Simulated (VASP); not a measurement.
## VASP 6.6.1, PBE single-point calculation, GeSe (strained rocksalt)

INCAR

```
IBRION = -1
ISIF = 2
EDIFF = 1E-7
SIGMA = 0.02
ENCUT = 520
LREAL = .FALSE.
ISMEAR = -1
NSW = 0
LCHARG = .FALSE.
LASPH = .TRUE.
PREC = Accurate
GGA = PE
NELM = 120
LWAVE = .FALSE.
NBANDS = 17
```

KPOINTS

```
KPOINTS created by Atomic Simulation Environment
0
Gamma
8 8 8
0 0 0
```

KPOINTS_OPT

```
special points
7
Reciprocal
0.0000000000 0.0000000000 0.0000000000 1
0.5000000000 0.0000000000 0.5000000000 1
0.6250000000 0.2500000000 0.6250000000 1
0.3750000000 0.3750000000 0.7500000000 1
0.5000000000 0.5000000000 0.5000000000 1
0.5000000000 0.2500000000 0.7500000000 1
0.0000000000 0.0000000000 0.5000000000 1
```

POSCAR

```
Ge Se
 1.0000000000000000
     0.0000000000000000    2.8777897579000000    2.8777897579000000
     2.8777897579000000    0.0000000000000000    2.8777897579000000
     2.8777897579000000    2.8777897579000000    0.0000000000000000
 Ge  Se
   1   1
Cartesian
  0.0000000000000000  0.0000000000000000  0.0000000000000000
  2.8777897579000000  2.8777897579000000  2.8777897579000000
```

VASP ran with the recommended PBE PAW datasets (20 valence electrons in the cell).

Command

```
mpirun -np 1 vasp_std
```

OSZICAR

```
N       E                     dE             d eps       ncg     rms          rms(c)
DAV:   1     0.118581905166E+03    0.11858E+03   -0.10186E+04  1076   0.237E+03
DAV:   2     0.624632397530E+01   -0.11234E+03   -0.10758E+03  1082   0.444E+02
DAV:   3    -0.816765583466E+01   -0.14414E+02   -0.14300E+02  1136   0.103E+02
DAV:   4    -0.855035122305E+01   -0.38270E+00   -0.38243E+00  1178   0.170E+01
DAV:   5    -0.855537773852E+01   -0.50265E-02   -0.50262E-02  1227   0.232E+00    0.275E+00
DAV:   6    -0.842564281688E+01    0.12973E+00   -0.35954E-01  1405   0.364E+00    0.161E+00
DAV:   7    -0.842748983063E+01   -0.18470E-02   -0.52357E-02  1118   0.111E+00    0.848E-01
DAV:   8    -0.842986757342E+01   -0.23777E-02   -0.76440E-03  1285   0.979E-01    0.149E-01
DAV:   9    -0.842961257562E+01    0.25500E-03   -0.12685E-03  1417   0.390E-01    0.456E-02
DAV:  10    -0.842967311794E+01   -0.60542E-04   -0.13352E-04  1184   0.888E-02    0.155E-02
DAV:  11    -0.842967567994E+01   -0.25620E-05   -0.17804E-05  1333   0.602E-02    0.270E-03
DAV:  12    -0.842967583703E+01   -0.15709E-06   -0.14834E-06  1301   0.153E-02    0.104E-03
DAV:  13    -0.842967569678E+01    0.14025E-06   -0.11717E-07   951   0.466E-03    0.385E-04
DAV:  14    -0.842967566244E+01    0.34340E-07   -0.22512E-08   739   0.124E-03
   1 F= -.84296757E+01 E0= -.84295792E+01  d E =-.192955E-03
       N       E                     dE             ncg
DAV:   1     0.313754275439E+03   -0.47856E+04      248
DAV:   2    -0.456945169491E+03   -0.77070E+03      278
DAV:   3    -0.546765146459E+03   -0.89820E+02      277
DAV:   4    -0.549002200695E+03   -0.22371E+01      298
DAV:   5    -0.549032398230E+03   -0.30198E-01      322
DAV:   6    -0.549033130205E+03   -0.73198E-03      298
DAV:   7    -0.549033156792E+03   -0.26586E-04      324
DAV:   8    -0.549033157992E+03   -0.12003E-05      295
DAV:   9    -0.549033158042E+03   -0.50408E-07      236
```

From OUTCAR

```
k-points           NKPTS =     29   k-points in BZ     NKDIM =     29   number of bands    NBANDS=     17

   NELECT =      20.0000    total number of electrons

   dimension x,y,z NGX =    30 NGY =   30 NGZ =   30
   dimension x,y,z NGXF=    60 NGYF=   60 NGZF=   60

  energy-cutoff  :      520.00
  volume of cell :       47.67
      direct lattice vectors                 reciprocal lattice vectors
     0.000000000  2.877789758  2.877789758    -0.173744450  0.173744450  0.173744450
     2.877789758  0.000000000  2.877789758     0.173744450 -0.173744450  0.173744450
     2.877789758  2.877789758  0.000000000     0.173744450  0.173744450 -0.173744450

 k-points in reciprocal lattice and weights: KPOINTS created by Atomic Simulation Env
   0.00000000  0.00000000  0.00000000       0.002
   0.12500000  0.00000000  0.00000000       0.016
   0.25000000  0.00000000  0.00000000       0.016
   0.37500000  0.00000000  0.00000000       0.016
   0.50000000  0.00000000  0.00000000       0.008
   0.12500000  0.12500000  0.00000000       0.012
   0.25000000  0.12500000  0.00000000       0.047
   0.37500000  0.12500000  0.00000000       0.047
   ...

 E-fermi :   4.4755

 k-point     1 :       0.0000    0.0000    0.0000
  band No.  band energies     occupation
      1     -20.6990      2.00000
      2     -20.6990      2.00000
      3     -20.6979      2.00000
      4     -20.6979      2.00000
      5     -20.6979      2.00000
      6      -9.8754      2.00000
      7      -1.3259      2.00000
      8       2.3514      2.00000
      9       2.3514      2.00000
     10       2.3514      2.00000
     11       8.3094      0.00000
     12       8.3094      0.00000
     13       8.3094      0.00000
     14      10.5980      0.00000
     15      10.5980      0.00000
     16      10.5980      0.00000
     17      12.8184      0.00000

 k-point     2 :       0.1250    0.0000    0.0000
  band No.  band energies     occupation
      1     -20.6992      2.00000
      2     -20.6992      2.00000
      3     -20.6978      2.00000
      4     -20.6975      2.00000
      5     -20.6975      2.00000
      6      -9.7380      2.00000
      7      -1.8958      2.00000
      8       2.3641      2.00000
      9       2.3641      2.00000
     10       2.7021      2.00000
     11       7.6053      0.00000
     12       7.6168      0.00000
     13       7.6168      0.00000
     14      10.5836      0.00000
     15      10.9852      0.00000
     16      10.9852      0.00000
     17      13.8715      0.00000

 k-point     3 :       0.2500    0.0000    0.0000
  band No.  band energies     occupation
      1     -20.6999      2.00000
      2     -20.6999      2.00000
      3     -20.6975      2.00000
      4     -20.6962      2.00000
      5     -20.6962      2.00000
      6      -9.3570      2.00000
      7      -3.0655      2.00000
      8       2.4213      2.00000
      9       2.4213      2.00000
     10       3.3045      2.00000
     11       6.3824      0.00000
     12       6.4535      0.00000
     13       6.4535      0.00000
     14      11.0384      0.00000
     15      12.0696      0.00000
     16      12.0696      0.00000
     17      16.1506      0.00000

 k-point     4 :       0.3750    0.0000    0.0000
  band No.  band energies     occupation
      1     -20.7007      2.00000
      2     -20.7007      2.00000
      3     -20.6973      2.00000
      4     -20.6949      2.00000
      5     -20.6949      2.00000
      6      -8.8640      2.00000
      7      -4.1706      2.00000
      8       2.5306      2.00000
      9       2.5306      2.00000
     10       3.8575      2.00000
     11       5.3013      0.00000
     12       5.5439      0.00000
     13       5.5439      0.00000
     14      12.2827      0.00000
     15      13.7613      0.00000
     16      13.7613      0.00000
     17      16.3402      0.00000

 k-point     5 :       0.5000    0.0000    0.0000
  band No.  band energies     occupation
      1     -20.7010      2.00000
      2     -20.7010      2.00000
      3     -20.6971      2.00000
      4     -20.6944      2.00000
      5     -20.6944      2.00000
      6      -8.5998      2.00000
      7      -4.6578      2.00000
      8       2.5999      2.00000
      9       2.5999      2.00000
     10       4.4298      1.81461
     11       4.5211      0.18539
     12       5.1912      0.00000
     13       5.1912      0.00000
     14      13.6430      0.00000
     15      14.9709      0.00000
     16      15.7385      0.00000
     17      15.7385      0.00000

 k-point     6 :       0.1250    0.1250    0.0000
  band No.  band energies     occupation
      1     -20.6998      2.00000
      2     -20.6986      2.00000
      3     -20.6982      2.00000
      4     -20.6972      2.00000
      5     -20.6972      2.00000
      6      -9.6933      2.00000
      7      -1.9619      2.00000
      8       2.0342      2.00000
      9       2.0342      2.00000
     10       3.3258      2.00000
     11       6.2544      0.00000
     12       8.3731      0.00000
     13       8.3731      0.00000
     14       9.7558      0.00000
     15      11.5867      0.00000
     16      11.5867      0.00000
     17      13.0455      0.00000

 k-point     7 :       0.2500    0.1250    0.0000
  band No.  band energies     occupation
      1     -20.7006      2.00000
      2     -20.6988      2.00000
      3     -20.6982      2.00000
      4     -20.6964      2.00000
      5     -20.6961      2.00000
      6      -9.3962      2.00000
      7      -2.7490      2.00000
      8       1.8348      2.00000
      9       1.9272      2.00000
     10       3.5392      2.00000
     11       5.5204      0.00000
     12       7.8447      0.00000
     13       7.8574      0.00000
     14       9.6938      0.00000
     15      12.5244      0.00000
     16      12.7312      0.00000
     17      14.3237      0.00000

 k-point     8 :       0.3750    0.1250    0.0000
  band No.  band energies     occupation
      1     -20.7014      2.00000
      2     -20.6996      2.00000
      3     -20.6976      2.00000
      4     -20.6955      2.00000
      5     -20.6948      2.00000
      6      -8.9374      2.00000
      7      -3.7745      2.00000
      8       1.8511      2.00000
      9       1.9004      2.00000
     10       3.0644      2.00000
     11       5.7202      0.00000
     12       6.8327      0.00000
     13       7.0165      0.00000
     14      10.5528      0.00000
     15      13.8508      0.00000
     16      14.4014      0.00000
     17      16.1428      0.00000

 k-point     9 :       0.5000    0.1250    0.0000
  band No.  band energies     occupation
      1     -20.7016      2.00000
      2     -20.7003      2.00000
      3     -20.6970      2.00000
      4     -20.6949      2.00000
      5     -20.6942      2.00000
      6      -8.5706      2.00000
      7      -4.4618      2.00000
      8       1.5680      2.00000
      9       2.1033      2.00000
     10       3.1087      2.00000
     11       5.6598      0.00000
     12       5.9588      0.00000
     13       6.8188      0.00000
     14      12.1788      0.00000
     15      14.4715      0.00000
     16      15.7756      0.00000
     17      15.8125      0.00000

 k-point    10 :      -0.3750    0.1250    0.0000
  band No.  band energies     occupation
      1     -20.7011      2.00000
      2     -20.7006      2.00000
      3     -20.6969      2.00000
      4     -20.6948      2.00000
      5     -20.6948      2.00000
      6      -8.6569      2.00000
      7      -4.3276      2.00000
      8       1.2554      2.00000
      9       2.5058      2.00000
     10       3.6552      2.00000
     11       5.1639      0.00000
     12       5.4465      0.00000
     13       7.3812      0.00000
     14      12.3748      0.00000
     15      13.6507      0.00000
     16      14.5512      0.00000
     17      16.3675      0.00000

 k-point    11 :      -0.2500    0.1250    0.0000
  band No.  band energies     occupation
      1     -20.7003      2.00000
      2     -20.7002      2.00000
      3     -20.6973      2.00000
      4     -20.6961      2.00000
      5     -20.6953      2.00000
      6      -9.0967      2.00000
      7      -3.5034      2.00000
      8       1.2697      2.00000
      9       2.7791      2.00000
     10       3.9955      2.00000
     11       5.1677      0.00000
     12       5.5472      0.00000
     13       8.0700      0.00000
     14      11.0836      0.00000
     15      12.0429      0.00000
     16      14.2709      0.00000
     17      14.9356      0.00000

 ...

  Total       -0.7298974     -0.7298974     -0.7298974      0.0000000      0.0000000     -0.0000000
  in kB      -24.5338213    -24.5338213    -24.5338213      0.0000000      0.0000000     -0.0000000
  external PRESSURE =     -24.5338213 kB  Pullay stress =       0.0000000 kB

 POSITION                                       TOTAL-FORCE (eV/Angst)
 -----------------------------------------------------------------------------------
      0.00000      0.00000      0.00000         0.000000      0.000000      0.000000
      2.87779      2.87779      2.87779         0.000000      0.000000      0.000000
 -----------------------------------------------------------------------------------
    total drift:                               -0.000000      0.000000      0.000000

  FREE ENERGIE OF THE ION-ELECTRON SYSTEM (eV)
  ---------------------------------------------------
  free  energy   TOTEN  =        -8.4296756624 eV

  energy  without entropy=       -8.4294827078  energy(sigma->0) =       -8.42957919
```

The gap between bands v and c is 0.09 eV and the least direct gap is 0.09 eV. The pressure is -2.5 GPa.

Band v is the last that the valence electrons fill when counted band by band, and c is the next.

The run took about 35 s on one core of a shared host (Intel Xeon Platinum 8488C) and held 0.19 GiB at most.
